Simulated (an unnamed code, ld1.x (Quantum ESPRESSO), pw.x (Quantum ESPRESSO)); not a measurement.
**Equation-of-state test of one PAW potential (tellurium (Te))**

| Quantity | Value |
| --- | --- |
| Element | tellurium (Te) |
| Generator | ld1.x (Quantum ESPRESSO) 7.5 |
| Type | PAW |
| Functional | PBE |
| Relativity | scalar-relativistic |
| Frozen core | [Kr] |
| Valence charge | 16 |
| Reference configuration | 4d10 5s1.5 5p4.5 |
| Partial waves | 5s (bound): rcut 1.45, rcutus 2.05 bohr; 5s channel at -0.2 Ry: rcut 1.45, rcutus 2.05 bohr; 5p (bound): rcut 1.35, rcutus 1.85 bohr; 5p channel at 0.55 Ry: rcut 1.35, rcutus 1.85 bohr; 4d (bound): rcut 1.60, rcutus 1.70 bohr; 4d channel at -0.45 Ry: rcut 1.60, rcutus 1.70 bohr |
| Local potential | all-electron potential smoothed inside 1.65 bohr (lloc = -1) |
| Core correction | a·sin(br)/r model core inside 1.75 bohr |
| Augmentation charge | BESSEL, radius 1.15 bohr |

Atomic tests: cutoffs needed: 40 Ry and 90 Ry (the cutoffs (Ry, on a coarse ladder) from which the occupation-weighted sum of valence levels, in a spherical-Bessel basis at the reference potential, stays within 10 and 1 mRy of its value at 400 Ry); ghost test: ghost state, extra bound levels that the all-electron valence spectrum of the same l lacks: s at -15.7 eV; a true bound ghost makes a file unfit for plane-wave use (spherical-Bessel basis up to 400 Ry, 20 bohr box); configuration tests: test run stopped at test 4 of 7 (negative rho).

Crystal test: sc Te in pw.x 7.5, no spin, 10³ k-points, Fermi–Dirac smearing 0.01 Ry, cutoffs 110/880 Ry. The lattice is a test structure that the element need not adopt, and mesh and smearing are coarse.

pw.x input:

```
&control
  calculation='scf', prefix='x', pseudo_dir='./', outdir='./tmp', tstress=.true., disk_io='low'
/
&system
  ibrav=0, nat=1, ntyp=1, ecutwfc=110, ecutrho=880, nbnd=16,
  occupations='smearing', smearing='fd', degauss=0.01
/
&electrons
  conv_thr=1e-09, mixing_beta=0.4, electron_maxstep=70
/
ATOMIC_SPECIES
Te 1.0 Te.UPF
CELL_PARAMETERS angstrom
  3.20519988 0.00000000 0.00000000
  0.00000000 3.20519988 0.00000000
  0.00000000 0.00000000 3.20519988
ATOMIC_POSITIONS crystal
Te 0.0000 0.0000 0.0000
K_POINTS automatic
10 10 10 0 0 0
```

```bash
pw.x < Te.scf.in > Te.scf.out
```

Problem. How does the run end?

Solution. Failed: no self-consistency to 1e-9 Ry within 70 iterations. Note: ghost state, extra bound levels that the all-electron valence spectrum of the same l lacks: s at -15.7 eV. A true bound ghost makes a file unfit for plane-wave use. Atomic configuration tests: test run stopped at test 4 of 7 (negative rho). The logarithmic derivative shows an extra or strongly shifted pseudo pole above the reference energy (p near 1.13 Ry). The log shows:

```
Message from routine setup:
     using ibrav=0 with symmetry is DISCOURAGED, use correct ibrav instead
     lattice parameter (alat)  =       6.0569  a.u.
     unit-cell volume          =     222.2092 (a.u.)^3
     number of electrons       =        16.00
     number of Kohn-Sham states=           16
     kinetic-energy cutoff     =     110.0000  Ry
     charge density cutoff     =     880.0000  Ry
     scf convergence threshold =      1.0E-09
     Exchange-correlation= SLA  PW   PBX  PBC
     number of k points=    56  Fermi-Dirac smearing, width (Ry)=  0.0100
     iteration #  1     ecut=   110.00 Ry     beta= 0.40
     total energy              =    -510.17052667 Ry
     estimated scf accuracy    <       6.24620241 Ry
     iteration #  2     ecut=   110.00 Ry     beta= 0.40
     total energy              =    -512.86149510 Ry
     estimated scf accuracy    <       2.37352425 Ry
     iteration #  3     ecut=   110.00 Ry     beta= 0.40
     total energy              =    -513.16891229 Ry
     estimated scf accuracy    <       1.28247340 Ry
     iteration #  4     ecut=   110.00 Ry     beta= 0.40
     total energy              =    -512.36611447 Ry
     estimated scf accuracy    <       1.77148403 Ry
     [... 62 iterations left out ...]
     iteration # 67     ecut=   110.00 Ry     beta= 0.40
     total energy              =    -519.35568560 Ry
     estimated scf accuracy    <     572.84192755 Ry
     iteration # 68     ecut=   110.00 Ry     beta= 0.40
     total energy              =    -497.46893114 Ry
     estimated scf accuracy    <     200.97704808 Ry
     iteration # 69     ecut=   110.00 Ry     beta= 0.40
     total energy              =    -512.58703850 Ry
     estimated scf accuracy    <       3.36189626 Ry
     iteration # 70     ecut=   110.00 Ry     beta= 0.40
     total energy              =    -511.38910424 Ry
     estimated scf accuracy    <       1.70854157 Ry
     convergence NOT achieved after  70 iterations: stopping
```
